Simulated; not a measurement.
All numbers below come from an electronic-structure code, DFT PBE, scalar-relativistic, plane waves, PAW. All cells share a 420 eV cutoff and Γ-centred k meshes spaced at most about 0.3 Å⁻¹ (about 0.25 or finer for metals, 2π included). No spin polarisation.

Each guess is relaxed in cell and atoms at zero pressure, on a coarse mesh first where it starts far from rest and then on a converged one. The steps can't lower the symmetry of the start, but it can rise. Energies are static (0 K, no zero-point motion).

Two unrelaxed guesses for MgBe₂S₃:

A.

```
Mg Be S
1.0
     2.69877   -4.53234    0.00000
     2.69877    4.53234    0.00000
     0.00000    0.00000    4.18760
Mg Be S
1 2 3
Cartesian
  0.0000 0.0000 0.0000
  1.3494 -2.2662 2.0938
  1.3494 2.2662 2.0938
  2.6988 -1.4602 0.0000
  2.6988 1.4602 0.0000
  2.6988 0.0000 2.0938
```

B.

```
Mg Be S
1.0
     4.53797    0.00000    0.00000
    -2.26899    3.93000    0.00000
     0.00000    0.00000    6.07210
Mg Be S
1 2 3
Cartesian
  0.0000 0.0000 3.0360
  0.0000 0.0000 5.2569
  0.0000 0.0000 0.8152
  2.2690 0.0000 0.0000
  -1.1345 1.9650 0.0000
  1.1345 1.9650 0.0000
```

Problem. Do they relax into the same structure? If not, which is lower?

Solution. No. A ends lower, by 1.32 eV/atom. A: Cmmm at 17.1 Å³/atom → Cmmm at 16.9 Å³/atom; B: P6/mmm at 18.0 Å³/atom → P6/mmm at 25.3 Å³/atom. Counting S atoms around Be and Mg (those within 1.25 times the shortest such distance or 1.15 times the sum of covalent radii; the shortest distance is added where it is long for a bond), the end of A has Mg 6, Be 4 and the end of B has Mg 12 from 4.4 Å, Be 6 from 2.7 Å. End of A. Conventional cell: a = 4.388 Å, b = 14.746 Å, c = 3.131 Å. Mg has 6 S at 2.62–2.70 Å and 2 Mg at 3.13 Å; Be has 4 S at 2.19 Å and 2 Be at 2.19 Å; S on a site of symmetry m2m is surrounded by 4 Be at 2.19 Å and 1 Mg at 2.62 Å; 1 more site not described. End of B. Conventional cell: a = 4.940 Å, c = 7.184 Å. Mg has 2 Be at 2.52 Å; Be is surrounded by 1 Be at 2.14 Å, 1 Mg at 2.52 Å and 6 S at 2.69 Å; S has 4 S at 2.47 Å and 4 Be at 2.69 Å.

Ends held by symmetry can be saddle points. Neither end is the lowest form computed: that has Mg and Be ordered on rock salt sites, space group P-3m1 (No. 164) and lies 0.35 eV/atom below the better end. Some structure types and database cells were kept out of the candidates from the start, so a known form may be missing.
